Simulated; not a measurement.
Cu Kα1 powder pattern (kinematic, no thermal factors).
2θ (°) (relative intensity): 21.07 (1), 23.31 (1), 29.06 (1), 29.86 (22), 29.97 (43), 42.82 (100), 42.89 (50), 53.14 (16), 62.04 (8), 62.27 (16), 70.42 (7), 70.58 (7), 70.64 (7), 78.38 (16), 78.53 (32)

The pattern is computed from a structure relaxed with DFT PBE, scalar-relativistic, plane waves, PAW. No spin polarisation. Its elements are Al, Co, Ru.

Give the structure.

Al6CoRu5.
Space group P4/mmm (No. 123). a = 4.214 Å, b = 4.214 Å, c = 8.968 Å, α = 90.00°, β = 90.00°, γ = 90.00°
| atom | site | symmetry | x | y | z |
| --- | --- | --- | --- | --- | --- |
| Al | 2f | mmm. | 0.0000 | 0.5000 | 0.0000 |
| Al | 4i | 2mm. | 0.0000 | 0.5000 | 0.3371 |
| Co | 1b | 4/mmm | 0.0000 | 0.0000 | 0.5000 |
| Ru | 2h | 4mm | 0.5000 | 0.5000 | 0.1687 |
| Ru | 2g | 4mm | 0.0000 | 0.0000 | 0.1698 |
| Ru | 1d | 4/mmm | 0.5000 | 0.5000 | 0.5000 |

A pattern alone doesn't exclude other cells with like lines; this is the one computed.

The structure comes from a generated guess; another structure or a mixture of phases may lie lower.

Wall time of the runs with 12 atoms in the input, where recorded: PBE single point, 68 s; PBE cell relaxation, 1.8 min. They ran on 4 threads of Intel Xeon at 2.5 GHz (Skylake/Cascade Lake). The times give a sense of scale, and aren't a controlled comparison. The hosts were shared with other jobs. The program was a development build.
